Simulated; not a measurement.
**A trial form of Al₄Ni**

All numbers below come from DFT PBE, scalar-relativistic, plane waves, PAW. Cutoff 420 eV, Gaussian smearing, Γ-centred meshes. Cell and atoms relax first on a coarse mesh, the cell is then made exact in the group found at 0.06 to 0.08 Å, and last on a converged mesh; the steps can't lower the symmetry of their start. Collinear spin, starting moments Ni 2.0 (×2) μB; the moments died out early, so the last step has no spin.

The guess for Al₄Ni was made by a generator: species swapped into a database cell of Be4B (P4/nmm, No. 129), with Al on the Be sites and Ni on the B sites. Its size is a rough estimate.

```cif
data_structure
_symmetry_space_group_name_H-M 'P4/nmm:1'
_symmetry_Int_Tables_number 129
_cell_length_a 4.2279
_cell_length_b 4.2279
_cell_length_c 8.8474
_cell_angle_alpha 90.000
_cell_angle_beta 90.000
_cell_angle_gamma 90.000
_cell_volume 158.15
loop_
_atom_site_label
_atom_site_type_symbol
_atom_site_symmetry_multiplicity
_atom_site_Wyckoff_symbol
_atom_site_fract_x
_atom_site_fract_y
_atom_site_fract_z
_atom_site_occupancy
Al1 Al 2 a 0.00000 0.00000 0.00000 1
Al2 Al 2 c 0.00000 0.50000 0.48100 1
Al3 Al 4 f 0.00000 0.00000 0.30400 1
Ni1 Ni 2 c 0.00000 0.50000 0.16900 1
```

Energies over the elements count from the elements' standard structures at the same level, with no fitted energy shifts.

**Question.** What does it relax into?

**Answer.** The symmetry stays P4/nmm (No. 129). The volume per atom stays near 15.8 Å³. The shortest distance stays 2.43 Å (Al–Ni). The ratio c/a of the conventional cell changes by a factor of 1.12. Conventional cell: a = 4.071 Å, c = 9.512 Å. Al on a site of symmetry -4m2 has 4 Ni at 2.49 Å and 6 Al at 2.76–2.88 Å; around Al on a site of symmetry 4mm lie 12 Al at 2.84–2.88 Å and 1 Ni at 3.34 Å; around Al on a site of symmetry 2mm lie 2 Ni at 2.43 Å and 9 Al at 2.76–2.88 Å; Ni is surrounded by 8 Al at 2.43–2.49 Å and 1 Al at 3.34 Å.

```yaml
crystal:
  lattice:
    - [4.07101, 0.00000, 0.00000]
    - [0.00000, 4.07101, 0.00000]
    - [0.00000, 0.00000, 9.51189]
  atoms:
    - { symbol: Al, position: [0.00000, 0.00000, 0.00000] }
    - { symbol: Al, position: [0.50000, 0.50000, 0.00000] }
    - { symbol: Al, position: [0.00000, 0.50000, 0.50149] }
    - { symbol: Al, position: [0.50000, 0.00000, 0.49851] }
    - { symbol: Al, position: [0.00000, 0.00000, 0.29053] }
    - { symbol: Al, position: [0.50000, 0.50000, 0.29053] }
    - { symbol: Al, position: [0.50000, 0.50000, 0.70947] }
    - { symbol: Al, position: [0.00000, 0.00000, 0.70947] }
    - { symbol: Ni, position: [0.00000, 0.50000, 0.15036] }
    - { symbol: Ni, position: [0.50000, 0.00000, 0.84964] }
```

**Question.** How does it come out in energy, and is it a metal?

**Answer.** The energy over the elements is −0.24 eV/atom. The gap on the 8×8×4 mesh of the 10-atom cell is 0 eV (a metal).

A negative formation energy is needed for stability but isn't enough: competing phases decide.

The last run used Gaussian smearing of 0.10 eV. Trial moments died out on the coarse mesh, so the last step has no spin; another magnetic start might hold. A structure relaxed within its symmetry needn't be a true minimum.

Of two of the runs behind this (PBE cell relaxation; inputs of 10 atoms), the shorter took 38 s of wall time and the longer 3 min, on one thread of Intel Xeon Platinum 8375C (Ice Lake). Launch command: `dft run input.yaml --threads 1 --pin off --max-ram 2560MiB --backend cpu --events-out ev --progress --plain --runs-dir out`. The hosts were shared with other jobs. The program was a development build.
